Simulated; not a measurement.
# TePt (Pm-3m): settings compared

One crystal, TePt, is run at these levels: r2SCAN, r2SCAN+U; tasks: projected density of states.

All numbers are computed with an electronic-structure code; they aren't measurements. Logs are shortened: lines on timing, memory, paths and dates and some standing lists are left out, and cuts for length are marked.

**1. The crystal as given**

It takes space group Pm-3m (No. 221, cubic). The conventional cell has a = 3.559 Å, b = 3.559 Å, c = 3.559 Å, α = 90.00°, β = 90.00°, γ = 90.00°. Pt (site symmetry m-3m) has 8 Te at 3.08 Å as nearest neighbours. Around Te (site symmetry m-3m) lie 8 Pt at 3.08 Å.

Measurements of this composition are mostly on another form, of space group No. 166.

**2. Projected density of states, r2SCAN**

input.yaml reads:

```yaml
crystal:
  lattice:
    - [3.55919028, 0.0, 0.0]
    - [0.0, 3.55919028, 0.0]
    - [0.0, 0.0, 3.55919028]
  atoms:
    - { symbol: Pt, position: [0.0, 0.0, 0.0] }
    - { symbol: Te, position: [0.5, 0.5, 0.5] }
hamiltonian:
  xc: r2scan
  pseudopotentials: { kind: paw }
kpoints:
  mp_grid: { grid: [8, 8, 8] }
scf:
  occupations: { method: fermi_dirac, width: 0.05 }
  n_extra_bands: 6
output:
  forces: true
  stress: true
  eigenvalues: true
  dos: { projected: true, de: 0.05, nscf_kmesh: { grid: [12, 12, 12] } }
```

Potentials or basis: built-in PAW.

Started as:

```bash
dft run input.yaml --threads 2 --pin off --max-ram 5632MiB --backend cpu --events-out ev --progress --plain --runs-dir out
```

Output:

```text
Warning: RAYON_NUM_THREADS=2 ignored (pool sized by the plan → 2); use --threads N
scf.n_extra_bands = 6 over 17 filled bands (N_el = 34.0): the run solves 23 bands
Engine: dft, aarch64-unknown-linux-gnu
Pseudopotentials: kind: paw
Pseudopotential: Pt, paw, valence charge 18, recommended cutoff 500 eV (meta_gga), Pt.paw
Pseudopotential: Te, paw, valence charge 16, recommended cutoff 500 eV (meta_gga), Te.paw
Functional definition: r2SCAN
  parameter k0 = 0.174
  parameter k1 = 0.065
  parameter a1 = 4.9479
  exchange = r2scan_x(k0 = k0, k1 = k1, a1 = a1)
  correlation = r2scan_c
Crystal: 2 atoms, lattice volume = 45.087 Å³
Basis set: ecut = 500 eV, 1189 PW (Γ), exchange–correlation on 108×108×108 points (64 copies of the dense FFT grid, shifted against one another)
Bands: 23, of which v1, the nominal top of the filled ones, is band 17 counted from 1 (16 counted from 0)
Symmetry: 48 space group operations
Space group: Pm-3m (ITA 221), of the structure as read, at distance tolerance 3.6e-5 Å
k-points: 35 of 512
Non-local potential: Pt, projectors of the file, l = 0: 3, l = 1: 2, l = 2: 2, l = 3: 1
Non-local potential: Te, projectors of the file, l = 0: 2, l = 1: 2, l = 2: 2, l = 3: 2
PAW form: soft (Blöchl's): semilocal exchange-correlation on the pseudo side does not see the compensation charge
PAW frozen core: Pt, regenerated for the run's functional (the file was generated under x = pbe(κ = 0.804, μ = 0.2195149727645171), c = pbe(β = 0.06672455060314922))
PAW frozen core: Te, regenerated for the run's functional (the file was generated under x = pbe(κ = 0.804, μ = 0.2195149727645171), c = pbe(β = 0.06672455060314922))
PAW one-centre angular grid: Pt, 590 points (default); XC on 160 Gauss nodes
PAW one-centre angular grid: Te, 590 points (default); XC on 160 Gauss nodes
Initial density: superposition of atomic densities (neutral atoms: chi_scale 0, normalization atom), corrected by the library's trained network
Initial wavefunctions: pseudopotential atomic-orbital guess
Functional: x = r2scan, c = r2scan; τ floored in thin density (d = 2e-4 eV/Å³)
SCF iter   1: F=—  HF=-19530.884091 eV  |F-HF|=—  |Δ(HF+E_count)|=         —  Δρ=1.20e-2  dr2=7.60e-2  dr2_τ=7.50e-3  ethr=1.77e-3  ⟨swp⟩=6.2  Hψ=3955  notcnv=0  defer=10
preconditioner: auto → Kerker (q_TF=auto, 2.603 Å⁻¹)  [metal: Δε(μ)=0.069 eV  Ē_g=10.455 eV  σ=0.050 eV  W_gap=0.32  n_scr=18 (ndim 8)  ℏωp=22.1 eV  f_vac=0.000  D(μ)=1.00/eV (n_scr^D=6)]
SCF iter   2: F=—  HF=-19530.880897 eV  |F-HF|=—  |Δ(HF+E_count)|=   3.19e-3  Δρ=3.78e-3  dr2=3.06e-3  dr2_τ=3.12e-3  ethr=2.24e-4  ⟨swp⟩=2.3  Hψ=1436  notcnv=0  defer=25
preconditioner: auto → Resta (q_TF=auto, 2.603 Å⁻¹)  ε∞=5.5  [insulator: Δε(μ)=0.114 eV  Ē_g=10.399 eV  σ=0.050 eV  W_gap=0.50  n_scr=18 (ndim 8)  ℏωp=22.1 eV  f_vac=0.000  D(μ)=0.96/eV (n_scr^D=6)  ε∞_Penn≈5.5]
SCF iter   3: F=—  HF=-19530.883419 eV  |F-HF|=—  |Δ(HF+E_count)|=   2.52e-3  Δρ=2.06e-3  dr2=1.10e-3  dr2_τ=4.66e-5  ethr=9.00e-6  ⟨swp⟩=2.1  Hψ=971  notcnv=0  defer=25
SCF iter   4: F=—  HF=-19530.884263 eV  |F-HF|=—  |Δ(HF+E_count)|=   8.44e-4  Δρ=3.31e-4  dr2=4.89e-5  dr2_τ=2.26e-6  ethr=3.23e-6  ⟨swp⟩=2.0  Hψ=1039  notcnv=0  defer=25
SCF iter   5: F=—  HF=-19530.884303 eV  |F-HF|=—  |Δ(HF+E_count)|=   3.92e-5  Δρ=1.15e-4  dr2=6.34e-6  dr2_τ=4.02e-7  ethr=1.44e-7  ⟨swp⟩=2.0  Hψ=1181  notcnv=0  defer=25
SCF iter   6: F=—  HF=-19530.884306 eV  |F-HF|=—  |Δ(HF+E_count)|=   3.12e-6  Δρ=2.48e-5  dr2=2.06e-7  dr2_τ=1.59e-8  ethr=1.87e-8  ⟨swp⟩=2.2  Hψ=1097  notcnv=0  defer=25
SCF iter   7: F=-19530.884306 eV  HF=-19530.884306 eV  |F-HF|=9.71e-10  |Δ(HF+E_count)|=   3.83e-7  Δρ=7.01e-6  dr2=1.68e-8  dr2_τ=1.72e-9  ethr=2.94e-10  ⟨swp⟩=8.7  Hψ=3776  notcnv=0
SCF 1 converged in 7 iterations: F = -19530.884306 eV  dr2 = 1.68e-8
NSCF: frozen V_eff on 84 k-points
SCF converged after 7 iterations
Free energy (F): -19530.884306 eV
Harris-Foulkes:  -19530.884306 eV  (|F-HF|=9.71e-10)
Internal energy: -19530.876341 eV  (E = F + TS)
E sigma→0 (E₀):  -19530.880323 eV
Entropy (-TS):   -0.007965 eV (-3.983 meV/atom)
Fermi energy:    14.984217 eV
--- Per-component energies (eV) ---
  E_band       = -473.182476
  E_kinetic    = 815.857039
  E_local      = -2818.870800  (includes V_loc(G=0)·N_el)
  E_nonlocal   = -106.693758
  E_hartree    = 1371.575945
  E_xc         = -362.902252
  E_vxc        = -446.095569  (∫ρ·V_xc dr)
  E_paw        = -14166.575315  (= ΣΔE_a)
  E_vpaw       = -688.991922  (= ΣTr[D̂ρ^β])
  E_aug_tail   = 0.000124  (compensation charges beyond the density's cutoff)
  E_vtau       = 28.453535  (kinetic-family band-sum trace: ∫τ·v_τ [+ j·A + Jᵃ·Aᵃ] dr)
  E_ewald      = -4263.320685
  E_core_change = 0.053361  (= ΣΔE_core)
  E_smearing   = -0.007965  (= −TS)
  E_closure    = -0.000000  (closes the sum)
  Σ components = -19530.884306   (vs F -19530.884306, Δ=0.00e0)
--- Forces (eV/Å), atoms counted from 1 ---
  atom   1  Pt    -0.00000000     0.00000000     0.00000000
  atom   2  Te     0.00000000     0.00000000    -0.00000000
  max |Σ_I F_I| component: 1.83e-29 eV/Å
--- Stress (GPa, compression-positive) ---
      -11.150477       0.000000       0.000000
        0.000000     -11.150477       0.000000
        0.000000       0.000000     -11.150477
  P = ⅓ Tr σ = -11.1505 GPa (-111.505 kbar)
--- Band table (eV; the first three rows and the last of 35) ---
  k-point 0: bands = ["-85.0477", "-38.7078", "-38.7078", "-38.7078", "-23.9608", "-23.9608", "-23.9354", "-23.9354", "-23.9354", "0.7530", "11.1737", "11.1737", "12.6614", "12.6614", "12.6614", "13.6309", "13.6309", "13.6309", "15.2228", "22.1599", "22.1599", "28.1127", "28.1127"]
  k-point 1: bands = ["-85.0476", "-38.7097", "-38.7077", "-38.7077", "-23.9607", "-23.9581", "-23.9360", "-23.9360", "-23.9354", "0.9115", "10.8288", "11.2126", "12.1934", "12.1934", "12.6330", "12.6703", "14.2734", "14.2734", "16.4471", "21.9806", "22.8344", "26.6825", "26.6825"]
  k-point 2: bands = ["-85.0476", "-38.7142", "-38.7073", "-38.7073", "-23.9605", "-23.9516", "-23.9375", "-23.9375", "-23.9352", "1.3516", "9.3152", "11.3096", "11.6233", "11.6233", "12.6035", "12.6919", "15.3472", "15.3472", "17.6858", "21.5550", "23.6318", "24.5037", "24.5037"]
  k-point 34: bands = ["-85.0471", "-38.7184", "-38.7184", "-38.7184", "-23.9440", "-23.9440", "-23.9440", "-23.9326", "-23.9326", "4.3374", "8.8518", "8.8518", "8.8518", "13.3405", "13.3405", "15.8910", "15.8910", "15.8910", "16.5963", "16.6150", "16.6150", "16.6150", "33.7735"]
```

Run time: 5.6 s. Hardware: 2 threads of Arm Neoverse V1, shared host; peak memory 0.41 GiB.

What came out:

```yaml
Free_energy: -19530.8843 eV
Pressure: -11.2 GPa
Band_gap_on_the_k_mesh: none (metal or under the smearing width)
Density_of_states_at_the_Fermi_level: 0.85 states/eV per cell
```

States per cell in windows of 0.5 eV (zero at the Fermi level; states under -8 eV left out):
```
from (eV)  total  Pt 5d  Te 5p  Pt 6s  Te 5s
     -8.0   0.01   0.00   0.00   0.00   0.00
     -7.5   0.13   0.01   0.08   0.03   0.00
     -7.0   0.24   0.03   0.15   0.06   0.01
     -6.5   0.42   0.06   0.26   0.08   0.01
     -6.0   0.97   0.26   0.59   0.10   0.02
     -5.5   0.63   0.20   0.39   0.03   0.02
     -5.0   0.66   0.24   0.39   0.01   0.01
     -4.5   0.71   0.35   0.32   0.02   0.01
     -4.0   0.86   0.55   0.25   0.03   0.02
     -3.5   2.17   1.75   0.33   0.06   0.01
     -3.0   1.66   1.45   0.15   0.03   0.01
     -2.5   1.75   1.61   0.07   0.03   0.02
     -2.0   1.71   1.38   0.15   0.08   0.08
     -1.5   0.95   0.70   0.20   0.02   0.02
     -1.0   0.68   0.33   0.28   0.02   0.02
     -0.5   0.35   0.13   0.17   0.03   0.01
      0.0   0.50   0.15   0.22   0.11   0.00
      0.5   0.94   0.26   0.50   0.14   0.00
      1.0   1.01   0.26   0.60   0.12   0.00
      1.5   0.50   0.08   0.24   0.15   0.00
      2.0   0.24   0.01   0.07   0.12   0.00
      2.5   0.24   0.01   0.07   0.11   0.00
      3.0   0.28   0.01   0.08   0.12   0.00
      3.5   0.42   0.01   0.13   0.17   0.01
      4.0   0.24   0.01   0.05   0.07   0.00
      4.5   0.15   0.01   0.01   0.00   0.00
      5.0   0.18   0.01   0.01   0.00   0.00
      5.5   0.29   0.01   0.01   0.01   0.00
      6.0   0.51   0.01   0.01   0.01   0.00
      6.5   0.83   0.01   0.02   0.01   0.00
      7.0   0.82   0.01   0.01   0.01   0.00
      7.5   0.66   0.00   0.01   0.01   0.00
```

Caveat: the PAW data sets come from PBE, with cores solved anew for the run's functional, which leaves a small shift of forces and pressure; the density of states is complete only up to the lowest level of the last band computed. The run has no spin-orbit coupling, so splittings on Pt, Te are missing.

(Continued in part 2 of 2.)
